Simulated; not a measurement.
**Two states of MnAsS4Cl**

```
S Mn As Cl
1.0
     0.05939    5.96707    0.06156
     6.17769    0.05939   -0.18955
     3.27121    2.96365   -4.87390
S Mn As Cl
4 1 1 1
Direct
  0.38845 0.44588 0.70167
  0.54857 0.09016 0.28842
  0.87258 0.80185 0.74899
  0.19131 0.65256 0.23523
  0.98287 0.00697 0.01530
  0.23276 0.76979 0.49057
  0.91845 0.43937 0.13239
```

Level: PBE; 420 eV; 4×4×4 Γ-centred mesh; fermi-dirac occupations (width 0.0685 eV); the program, fixed geometry. The cell carries a charge of -2 e on a uniform background.

State A: no moments (no spin polarisation). State B: Mn5 down (collinear spin).

Problem. Compare the two self-consistent states.

Solution. State B is lower by 433.8 meV an atom at zero smearing; in free energy at this smearing B lies -419.9 meV an atom from A.

| state | free energy (meV/atom) | largest moment in a small sphere (μB) | net moment (μB/cell) | gap on mesh (eV) | pressure (GPa) | largest force (eV/Å) |
| --- | --- | --- | --- | --- | --- | --- |
| A | 419.9 | 0.00 | 0.00 | metal | n/a | 2.55 |
| B | 0.0 | 4.21 | 4.96 | 0.07 (under the smearing) | n/a | 3.12 |

Origin: a cell with a point defect, so it need not be a known compound. Caveats: semilocal functionals often miss the gap of such magnets; the k mesh is coarse if the cell is a metal; atoms or cell far from equilibrium; charged cell with a uniform background; odd electron count without spin polarisation, so a magnetic state may lie lower.

Run times: of two timed runs behind this (inputs of 7 atoms), the shorter needed 28 s of wall time and the longer 58 s, on one thread (processor not recorded). The program was a development build.
